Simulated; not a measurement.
# Is this Ga₃SbAs₂ stable against decomposition?

The calculation used an electronic-structure code, DFT PBE, scalar-relativistic, plane waves, PAW. All cells share a 420 eV cutoff and Γ-centred k meshes spaced at most about 0.3 Å⁻¹ (about 0.25 or finer for metals, 2π included). No spin polarisation.

Formation energies are uncorrected and refer to the elements' standard structures at the same level.

These are static total energies at zero pressure. For metals, differences of a few meV/atom aren't resolved. Spin–orbit coupling, which can matter for Sb, is left out. The reference form of As is held partly by dispersion forces, which this level lacks.

The competitors are the elements and 8 reference phases of this chemical system (from databases or known types: Ga2SbAs, Ga3As, Ga3Sb, GaAs, GaSb, GaSb3, GaSbAs2, SbAs), relaxed at the same level; other known phases may be missing.

The candidate was reached from: Sb and As ordered on zinc blende sites.

```cif
data_structure
_symmetry_space_group_name_H-M 'I-4m2'
_symmetry_Int_Tables_number 119
_cell_length_a 4.1757
_cell_length_b 4.1757
_cell_length_c 17.7114
_cell_angle_alpha 90.000
_cell_angle_beta 90.000
_cell_angle_gamma 90.000
_cell_volume 308.82
loop_
_atom_site_label
_atom_site_type_symbol
_atom_site_symmetry_multiplicity
_atom_site_Wyckoff_symbol
_atom_site_fract_x
_atom_site_fract_y
_atom_site_fract_z
_atom_site_occupancy
Ga1 Ga 4 e 0.50000 0.50000 0.15884 1
Ga2 Ga 2 a 0.00000 0.00000 0.00000 1
Sb1 Sb 2 c 0.00000 0.50000 0.25000 1
As1 As 4 f 0.50000 0.00000 0.42062 1
```

**Question.** Into what would it decompose?

**Answer.** Its formation energy is -0.265 eV/atom. The lowest competing mixture at this composition is this:

| phase | space group | source | share of atoms | ΔE_f (eV/atom) |
| --- | --- | --- | --- | --- |
| GaAs | F-43m (No. 216) | COD | 0.6667 | -0.352 |
| GaSb | F-43m (No. 216) | COD | 0.3333 | -0.166 |

The mixture lies at -0.290 eV/atom, and the candidate lies 25 meV/atom above it (26 meV/atom from unrounded values). The candidate matches no cell in the subsets of the Crystallography Open Database and the Materials Project at hand. That margin is within the range where metastable phases are often made. Checks: no imaginary mode at Γ (other wave vectors untested).
